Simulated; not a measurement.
Method: DFT PBE, scalar-relativistic, plane waves, PAW. Settings: cutoff 420 eV, Γ-centred meshes spaced at most about 0.3 Å⁻¹ (2π included), Gaussian smearing. No spin polarisation.

These are static total energies at zero pressure.

Compare these two cells of PdPt2S6, each relaxed at this level.

A. Space group R-3 (No. 148), trigonal, a = 6.183 Å, c = 19.355 Å. Pd has 6 S at 2.40 Å; Pt is surrounded by 6 S at 2.40 Å; S is surrounded by 2 Pt at 2.40 Å and 1 Pd at 2.40 Å.

B. Space group P-31m (No. 162), trigonal, a = 6.185 Å, c = 6.317 Å. Around Pd lie 6 S at 2.40 Å; Pt has 6 S at 2.40 Å; around S lie 2 Pt at 2.40 Å and 1 Pd at 2.40 Å.

Question: Which placement of the atoms is lower in energy, and by how much?

Answer: They are level within the accuracy (under 1 meV/atom apart). The two share one framework of sites and differ in which element sits where. A has Pd and Pt ordered on cadmium iodide sites, space group R-3 (No. 148), 23.7 Å³/atom and a gap of 1.24 eV on its mesh; B has Pd and Pt ordered on cadmium iodide sites, space group P-31m (No. 162), 23.2 Å³/atom and a gap of 1.17 eV. Counting S atoms around Pd and Pt (those within 1.25 times the shortest such distance or 1.15 times the sum of covalent radii), A and B both have Pd 6, Pt 6. Both come from invented guesses. Shaken at random and relaxed again, A came back. Shaken at random and relaxed again, B came back.

No dispersion correction is applied, so the spacing and binding between layers, chains or molecules are poorly described (R-3, P-31m), and this can change margins and order among such cells. These runs have no spin–orbit coupling, which can matter for Pt. Kohn–Sham gaps at this level usually fall short of measured ones.
